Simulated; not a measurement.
# Electrons against holes in RbLuS2, calculated with an electronic-structure code

Space group R-3m (No. 166), 4 atoms in the cell of the first input below: a = 7.983 Å, b = 7.983 Å, c = 7.983 Å, α = 28.89°, β = 28.89°, γ = 28.89°.

The volume is a measured one, the structure type a prototype's, with its volume kept and shape and atoms relaxed (pressure -0.2 GPa with this functional, without spin–orbit coupling). Functional: r2SCAN.

Spin–orbit coupling is left out. Kohn–Sham gap between the band edges found on a fine mesh: 2.69 eV.

Levels at points 0.012 Å⁻¹ about the band edges give the masses:

```yaml
crystal:
  lattice:
    - [1.9913155437, 1.1496865652, 7.6446898052]
    - [-1.9913155437, 1.1496865652, 7.6446898052]
    - [0.0, -2.2993731304, 7.6446898052]
  atoms:
    - { symbol: Rb, position: [0.5, 0.5, 0.5] }
    - { symbol: Lu, position: [0.0, 0.0, 0.0] }
    - { symbol: S, position: [0.2703864285, 0.2703864285, 0.2703864285] }
    - { symbol: S, position: [0.7296135715, 0.7296135715, 0.7296135715] }
basis:
  ecutwfc: 500
  ecutrho_ratio: 4
kpoints:
  mp_grid: { grid: [10, 10, 10] }
hamiltonian:
  xc: r2scan
scf:
  occupations: { method: gaussian, width: 0.05 }
output:
  forces: true
  stress: true
  eigenvalues: true
  eigenstates:
    kpoints:
      - [0.0, 0.0, 0.0]
      - [0.003803133, -0.003803133, 0.0]
      - [-0.003803133, 0.003803133, 0.0]
      - [0.00219574, 0.00219574, -0.004391479]
      - [-0.00219574, -0.00219574, 0.004391479]
      - [0.014600282, 0.014600282, 0.014600282]
      - [-0.014600282, -0.014600282, -0.014600282]
      - [0.004241843, -0.001136598, -0.003105245]
      - [-0.004241843, 0.001136598, 0.003105245]
      - [0.013013179, 0.007634738, 0.010323958]
      - [-0.013013179, -0.007634738, -0.010323958]
      - [0.011876581, 0.011876581, 0.007218714]
      - [-0.011876581, -0.011876581, -0.007218714]
      - [0.011892927, 0.007501448, 0.005894055]
      - [-0.011892927, -0.007501448, -0.005894055]
      - [0.0, -0.5, -0.5]
      - [0.003803133, -0.503803133, -0.5]
      - [-0.003803133, -0.496196867, -0.5]
      - [0.00219574, -0.49780426, -0.504391479]
      - [-0.00219574, -0.50219574, -0.495608521]
      - [0.014600282, -0.485399718, -0.485399718]
      - [-0.014600282, -0.514600282, -0.514600282]
      - [0.004241843, -0.501136598, -0.503105245]
      - [-0.004241843, -0.498863402, -0.496894755]
      - [0.013013179, -0.492365262, -0.489676042]
      - [-0.013013179, -0.507634738, -0.510323958]
      - [0.011876581, -0.488123419, -0.492781286]
      - [-0.011876581, -0.511876581, -0.507218714]
      - [0.011892927, -0.492498552, -0.494105945]
      - [-0.011892927, -0.507501448, -0.505894055]
    de_dk: true
    e_range: [-1.942806238879, 1.943183076928]
```

```bash
dft run input.yaml --threads 4 --pin off --max-ram 9216MiB --backend cpu --events-out ev --progress --plain --runs-dir out
```

Time: 7.7 s on 4 threads of Intel(R) Xeon(R) 6975P-C (Granite Rapids), with other jobs on the host, peak memory 0.85 GiB.

Edges at k = (0.000, 0.000, 0.000) and (0.000, -0.500, -0.500); masses in electron masses along fixed Cartesian directions (which need not be the axes of a valley), negative for hole-like bands, for at most the three nearest levels of the same spin at these k-points, within 0.3 eV:

```tsv
edge	band	from the edge (meV)	degeneracy	x	y	z	111
valence	1	0	2	-0.855	-0.855	-3.1	-1.263
valence	2	0	2	-0.239	-0.239	-3.1	-0.335
conduction	1	0	1	0.617	0.365	0.633	1.352
```

These curvatures agree with the slopes at the same points. They hold at the edge alone, and further out the bands need not be parabolic. Degenerate bands can be warped: each is named by its order in energy along a direction and has no mass tensor of its own.

Masses are left out for further valence bands: a band curves the other way along some direction. Levels left out at the same k lie 273 meV under the valence edge.

The states of the whole zone with their velocity products:

```yaml
crystal:
  lattice:
    - [1.9913155437, 1.1496865652, 7.6446898052]
    - [-1.9913155437, 1.1496865652, 7.6446898052]
    - [0.0, -2.2993731304, 7.6446898052]
  atoms:
    - { symbol: Rb, position: [0.5, 0.5, 0.5] }
    - { symbol: Lu, position: [0.0, 0.0, 0.0] }
    - { symbol: S, position: [0.2703864285, 0.2703864285, 0.2703864285] }
    - { symbol: S, position: [0.7296135715, 0.7296135715, 0.7296135715] }
basis:
  ecutwfc: 500
  ecutrho_ratio: 4
kpoints:
  mp_grid: { grid: [10, 10, 10] }
hamiltonian:
  xc: r2scan
scf:
  occupations: { method: gaussian, width: 0.05 }
output:
  forces: true
  stress: true
  eigenvalues: true
  states_by_energy: { minimum_broadening: 0.05 }
```

```bash
dft run input.yaml --threads 4 --pin off --max-ram 9216MiB --backend cpu --events-out ev --progress --plain --runs-dir out
```

Time: 6.7 min on 4 threads of Intel(R) Xeon(R) 6975P-C (Granite Rapids), with other jobs on the host, peak memory 2.2 GiB.

From that table, at a constant relaxation time τ with Fermi–Dirac weights and rigid bands:

```json
{"T (K)": "600", "doping (cm⁻³)": "n 1e19", "μ − E_F (eV)": "1.221", "σ_xx/τ (10²⁰/Ω m s)": "0.00581", "S_xx (μV/K)": "-423", "Lorenz (10⁻⁸ V²/K²)": "1.87", "ħω_p,xx (eV)": "0.169"}
{"T (K)": "600", "doping (cm⁻³)": "p 1e19", "μ − E_F (eV)": "-1.192", "σ_xx/τ (10²⁰/Ω m s)": "0.00421", "S_xx (μV/K)": "462", "Lorenz (10⁻⁸ V²/K²)": "1.60", "ħω_p,xx (eV)": "0.144"}
{"T (K)": "600", "doping (cm⁻³)": "n 1e20", "μ − E_F (eV)": "1.354", "σ_xx/τ (10²⁰/Ω m s)": "0.0577", "S_xx (μV/K)": "-232", "Lorenz (10⁻⁸ V²/K²)": "1.94", "ħω_p,xx (eV)": "0.531"}
{"T (K)": "600", "doping (cm⁻³)": "p 1e20", "μ − E_F (eV)": "-1.318", "σ_xx/τ (10²⁰/Ω m s)": "0.0413", "S_xx (μV/K)": "267", "Lorenz (10⁻⁸ V²/K²)": "1.63", "ħω_p,xx (eV)": "0.449"}
{"T (K)": "600", "doping (cm⁻³)": "n 1e21", "μ − E_F (eV)": "1.593", "σ_xx/τ (10²⁰/Ω m s)": "0.544", "S_xx (μV/K)": "-82", "Lorenz (10⁻⁸ V²/K²)": "2.25", "ħω_p,xx (eV)": "1.631"}
{"T (K)": "600", "doping (cm⁻³)": "p 1e21", "μ − E_F (eV)": "-1.501", "σ_xx/τ (10²⁰/Ω m s)": "0.334", "S_xx (μV/K)": "96", "Lorenz (10⁻⁸ V²/K²)": "2.04", "ħω_p,xx (eV)": "1.279"}
{"T (K)": "900", "doping (cm⁻³)": "n 1e19", "μ − E_F (eV)": "1.109", "σ_xx/τ (10²⁰/Ω m s)": "0.00566", "S_xx (μV/K)": "-479", "Lorenz (10⁻⁸ V²/K²)": "1.89", "ħω_p,xx (eV)": "0.166"}
{"T (K)": "900", "doping (cm⁻³)": "p 1e19", "μ − E_F (eV)": "-1.059", "σ_xx/τ (10²⁰/Ω m s)": "0.00356", "S_xx (μV/K)": "517", "Lorenz (10⁻⁸ V²/K²)": "1.67", "ħω_p,xx (eV)": "0.132"}
{"T (K)": "900", "doping (cm⁻³)": "n 1e20", "μ − E_F (eV)": "1.298", "σ_xx/τ (10²⁰/Ω m s)": "0.0563", "S_xx (μV/K)": "-284", "Lorenz (10⁻⁸ V²/K²)": "1.92", "ħω_p,xx (eV)": "0.525"}
{"T (K)": "900", "doping (cm⁻³)": "p 1e20", "μ − E_F (eV)": "-1.243", "σ_xx/τ (10²⁰/Ω m s)": "0.035", "S_xx (μV/K)": "321", "Lorenz (10⁻⁸ V²/K²)": "1.70", "ħω_p,xx (eV)": "0.414"}
{"T (K)": "900", "doping (cm⁻³)": "n 1e21", "μ − E_F (eV)": "1.576", "σ_xx/τ (10²⁰/Ω m s)": "0.535", "S_xx (μV/K)": "-117", "Lorenz (10⁻⁸ V²/K²)": "2.13", "ħω_p,xx (eV)": "1.618"}
{"T (K)": "900", "doping (cm⁻³)": "p 1e21", "μ − E_F (eV)": "-1.467", "σ_xx/τ (10²⁰/Ω m s)": "0.293", "S_xx (μV/K)": "145", "Lorenz (10⁻⁸ V²/K²)": "2.00", "ħω_p,xx (eV)": "1.198"}
```

Task: Which of the dopings listed at 600 K has the largest power factor S²σ/τ along x?

Result: n 1e19: 1, p 1e19: 0.9, n 1e20: 3.1, p 1e20: 2.9, n 1e21: 3.7, p 1e21: 3.1 (10¹¹ W/m K² s), so n 1e21 cm⁻³, if τ is the same for all. Along z the largest is 2, for n 1e20 cm⁻³, as the crystal conducts unlike along its axes.

Caveats: crystals with gaps this wide can seldom be doped to such densities with both signs of carrier, so the rows show what the bands would give; melting, decomposition and changes of phase at these temperatures weren't checked; no scattering is computed, and the gap isn't corrected; no spin-orbit coupling, which matters for these elements.

Electron doping gives the larger power factor along x at each density at 600 K, though the lead over holes is small. Electrons have the higher σ/τ and holes the larger |S| in every matched pair, so the two advantages largely cancel.

The band edges suggest why. The valence top is probably a sulfur 3p doublet lying in the layers, with one light and one heavy in-plane branch (-0.239 and -0.855) and weak dispersion across the Rb layers (-3.1). The heavy branch adds states, and so thermopower, but little velocity. The conduction edge, presumably mainly Lu 5d, lies away from Γ, so threefold symmetry repeats its valley and supplies density of states without needing a very heavy mass in each one.

Between n 1e20 and n 1e21, the gain in conductivity only slightly outweighs the fall in |S| from 232 to 82 μV/K. The electron optimum along x therefore probably lies between these densities, and the listed winner shouldn't be read as the best doping level.
